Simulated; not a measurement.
The calculation used DFT PBE, scalar-relativistic, plane waves, PAW. All cells share a 420 eV cutoff and Γ-centred k meshes spaced at most about 0.3 Å⁻¹ (about 0.25 or finer for metals, 2π included). No spin polarisation.

All energies are static (0 K, no zero-point motion).

Compare these two cells of Cd4TeO3, each relaxed at this level.

A.

```yaml
crystal:
  lattice:
    - [5.48316, 0.00000, 0.00000]
    - [0.00000, 5.48316, 0.00000]
    - [0.00000, 0.00000, 5.48316]
  atoms:
    - { symbol: Cd, position: [0.71457, 0.71457, 0.28543] }
    - { symbol: Cd, position: [0.28543, 0.71457, 0.71457] }
    - { symbol: Cd, position: [0.28543, 0.28543, 0.28543] }
    - { symbol: Cd, position: [0.71457, 0.28543, 0.71457] }
    - { symbol: Te, position: [0.00000, 0.00000, 0.00000] }
    - { symbol: O, position: [0.50000, 0.00000, 0.50000] }
    - { symbol: O, position: [0.00000, 0.50000, 0.50000] }
    - { symbol: O, position: [0.50000, 0.50000, 0.00000] }
```

B.

```yaml
crystal:
  lattice:
    - [-2.82079, 2.82079, 5.08478]
    - [2.82079, -2.82079, 5.08478]
    - [2.82079, 2.82079, -5.08478]
  atoms:
    - { symbol: Cd, position: [0.55934, 0.14557, 0.00000] }
    - { symbol: Cd, position: [0.14557, 0.55934, 0.00000] }
    - { symbol: Cd, position: [0.44066, 0.44066, 0.58623] }
    - { symbol: Cd, position: [0.85443, 0.85443, 0.41377] }
    - { symbol: Te, position: [0.00000, 0.00000, 0.00000] }
    - { symbol: O, position: [0.50000, 0.50000, 0.00000] }
    - { symbol: O, position: [0.75000, 0.25000, 0.50000] }
    - { symbol: O, position: [0.25000, 0.75000, 0.50000] }
```

Question: Which would you expect to be lower, and how large is the difference?

Answer: B is lower, by 52 meV/atom. A has space group P-43m (No. 215), 20.6 Å³/atom and no gap on its mesh; B has space group I-42m (No. 121), 20.2 Å³/atom and no gap. Counting O or Te atoms around Cd (for each partner element, those within 1.25 times its shortest distance or 1.15 times the sum of covalent radii, where it is the nearest in units of that sum or under 1.3; a plus sign parts groups by distance over the sum of covalent radii), A has Cd 1+3 and B has Cd 4. In A, Cd has 3 O at 2.28 Å and 1 Te at 2.71 Å; Te has 4 Cd at 2.71 Å; around O lie 4 Cd at 2.28 Å. In B, around Cd lie 3 O at 2.23–2.28 Å and 1 Te at 2.78 Å; Te has 4 Cd at 2.78 Å; O on a site of symmetry -42m has 4 Cd at 2.23 Å; 1 more site not described. Both come from invented guesses.

These runs have no spin–orbit coupling, which can matter for Te. The zero gap of P-43m, I-42m may come from the functional, which often closes small gaps. Cells relaxed within their symmetry can be saddle points.
